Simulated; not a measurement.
Crystal: CrN.

```
Cr N
1.0
     2.60648    0.00000    0.00000
     0.00000    2.60648    0.00000
     0.00000    0.00000    2.60648
Cr N
1 1
Direct
  0.00000 0.00000 0.00000
  0.50000 0.50000 0.50000
```

The cell comes from a database or a generator and needn't be the stable form of this composition.

Base run:

| Quantity | Value |
| --- | --- |
| Program | unnamed code |
| Functional | PBE |
| Potentials or basis | built-in PAW |
| Cutoff | 420 eV (not typed: the program's choice for these potentials) |
| k mesh | 10 × 10 × 10 |
| Occupations | fermi-dirac, width 0.05 eV |
| Spin | collinear spin, ferromagnetic start |
| Starting moments | [3.0, 0.0] μB |
| Hubbard terms | Cr d U = 1 eV |

Its results: band gap on the k mesh none (metal or under the smearing width); pressure -25.2 GPa; net moment 1.15 μB per cell; site moments Cr +1.29; N -0.29 μB.

**Question.** The run is repeated on the same cell with these changes: hubbard terms from Cr d U = 1 eV to none; hubbard projectors from ortho-atomic (the default) to none. What comes out?

**Answer.** Band gap on the k mesh none (metal or under the smearing width); pressure -27.1 GPa; net moment 1.08 μB per cell; site moments Cr +1.15; N -0.21 μB.

Caveats: a cell with one magnetic atom can't hold antiferromagnetic order, which such compounds often take; the magnetic or orbital state may not be the lowest (some runs).

Wall-clock times with 2 atoms in the input: PBE band structure, 4.6 s; PBE+U band structure, 2.1 min. They ran on 2 threads of Arm Neoverse N1. Launch command: `dft run input.yaml --threads 2 --pin off --max-ram 5632MiB --backend cpu --events-out ev --progress --plain --runs-dir out`. This isn't a like-for-like benchmark. The hosts were shared, so the times are rough. The program was a development build.
